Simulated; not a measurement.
# Vibrational response of TaGa$_{3}$

The calculation used DFT PBE, scalar-relativistic, plane waves, PAW. Cutoff 420 eV, 14×14×14 k-points (Γ-centred), Gaussian smearing of 0.10 eV. No spin polarisation. Phonons by linear response, acoustic sum rule imposed.

Equilibrium structure at this level:
```
CELL_PARAMETERS angstrom
-1.91478 1.91478 4.37696
1.91478 -1.91478 4.37696
1.91478 1.91478 -4.37696
ATOMIC_POSITIONS crystal
Ta 0.00000 0.00000 0.00000
Ga 0.75000 0.25000 0.50000
Ga 0.25000 0.75000 0.50000
Ga 0.50000 0.50000 0.00000
```

The cell has the TiAl3 (D0_22) type, in a space group that the part of the Crystallography Open Database at hand lists for this formula; it was reached from a generator's guess. In a metal, frequencies depend on the k mesh and the smearing, soft modes most. Spin–orbit coupling is left out, which matters for heavy elements.

Task: Is this structure stable against zone-centre distortions?

Result: Yes, at Γ: no optical mode is imaginary. Strains and other wave vectors aren't tested by this run.

Task: List the optical modes at Γ (i marks imaginary ones).

Result:
| frequency (THz) | degeneracy |
| --- | --- |
| 2.29 | 1 |
| 2.93 | 2 |
| 4.45 | 1 |
| 5.73 | 2 |
| 5.81 | 1 |
| 6.44 | 2 |

The PBE phonon run behind this needed 4.5 min (wall time) on 3 threads of Arm Neoverse V2, with a peak memory of 3.1 GiB. The command was `dft run input.yaml --threads 3 --pin off --max-ram 7680MiB --backend cpu --events-out ev --progress --plain --runs-dir out`. The host was shared, and the program was a development build.
